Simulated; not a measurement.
# Al4As3N (ordering on zincblende): the band gap by level of theory

All numbers come from an electronic-structure code. Note: simulated data, non-magnetic, for a generated structure that need not be the stable one.

Structure: Al4As3N as one 8-atom ordering (Pmm2) on the zincblende lattice, at its r2SCAN minimum. Space group Pmm2 (No. 25), orthorhombic; a = 3.777 Å, b = 7.678 Å, c = 5.243 Å in the conventional setting, 19.00 Å³ an atom. N is surrounded by 4 Al at 1.93–2.12 Å; Al is surrounded by 2 N at 2.12 Å and 2 As at 2.43 Å; As is surrounded by 4 Al at 2.39–2.43 Å; Al is surrounded by 1 N at 1.93 Å and 3 As at 2.41–2.51 Å; As is surrounded by 4 Al at 2.40–2.51 Å; Al is surrounded by 4 As at 2.39–2.40 Å.

```
N Al As
1.0
     3.77659    0.00000    0.00000
     0.00000    7.67752    0.00000
     0.00000    0.00000    5.24332
N Al As
1 4 3
Direct
  0.00000 0.00000 0.00827
  0.50000 0.00000 0.82597
  0.00000 0.79337 0.21710
  0.50000 0.50000 0.72221
  0.00000 0.20663 0.21710
  0.50000 0.77299 0.50183
  0.00000 0.50000 0.00572
  0.50000 0.22701 0.50183
```

On this one geometry the levels give:
```
  level  k mesh             gap (eV)  kind  edges  least direct gap (eV)       rough cost
    PBE   8×4×6  none (overlap 0.27)     –      –                      –  22 core-seconds
PBE+SOC   8×4×6  none (overlap 0.27)     –      –                      –  90 core-seconds
 r2SCAN   8×4×6  none (overlap 0.21)     –      –                      –  30 core-seconds
```
All runs use a smearing of 0.02 eV.
Wave cutoffs: 420 eV, 500 eV (r2SCAN).
Points off the special ones are mesh points or PBE's searched band edges, reused at the other levels.
Costs come from shared machines and give only the order; PBE's includes the band path. The runs had 4 threads of AMD EPYC 9R45 96-Core Processor (Zen 5) (shared host).

r2SCAN gives no gap: the lowest nominally empty band dips 0.21 eV below the top of the last filled one (its bottom at Γ, the top at Y), so the cell is a metal or semimetal at this level. PBE+SOC gives no gap: the lowest nominally empty band dips 0.27 eV below the top of the last filled one (its bottom at Γ–X (0.10 of the way from Γ), the top at Y), so the cell is a metal or semimetal at this level.

No level opens a gap, but no hybrid is among them, and semilocal functionals can close a real gap.

Only the levels marked +SOC include spin-orbit coupling.
